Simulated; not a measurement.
# K$_{3}$As (Im-3m)

Level of theory: DFT PBE, scalar-relativistic, plane waves, PAW.

Settings: cutoff 420 eV, Γ-centred mesh 10×10×10 on the computed 4-atom cell, Gaussian smearing of 0.10 eV; no spin polarisation.

The structure is relaxed at this level of theory with its symmetry kept, and needn't be the ground state of this composition.

```yaml
crystal:
  lattice:
    - [-3.39391, 3.39391, 3.39391]
    - [3.39391, -3.39391, 3.39391]
    - [3.39391, 3.39391, -3.39391]
  atoms:
    - { symbol: K, position: [0.00000, 0.50000, 0.50000] }
    - { symbol: K, position: [0.50000, 0.00000, 0.50000] }
    - { symbol: K, position: [0.50000, 0.50000, 0.00000] }
    - { symbol: As, position: [0.00000, 0.00000, 0.00000] }
```

| Quantity | Value |
| --- | --- |
| Space group | Im-3m (No. 229) |
| Volume per atom | 39.09 Å³ |
| Formation energy from the elements' standard states (uncorrected) | -0.086 eV/atom |
| Kohn–Sham band gap | zero, with almost no states at the Fermi level |
| Density of states at the Fermi level | 0.0 states/eV per cell |
| Orbital (Löwdin) character within 0.5 eV of the Fermi level | As 4p 88 %, unprojected 6 % |
| Bader charge by site (e) | K (3 in the cell) 0.67, As (1 in the cell) -2.02 |

The cell was found from a structure generator's guess, not taken from experiment. Löwdin shares on free-atom orbitals overweight diffuse shells.

Wall time of the runs with 4 atoms in the input, where recorded: PBE cell relaxation, 15 s; PBE single point, 29 s. They ran on one thread of Intel Xeon 6975P-C (Granite Rapids). Launch command: `dft run input.yaml --threads 1 --pin off --max-ram 2048MiB --backend cpu --events-out ev --progress --plain --runs-dir out`. Each time covers all that its run computed. The hosts were shared, and the program was a development build.
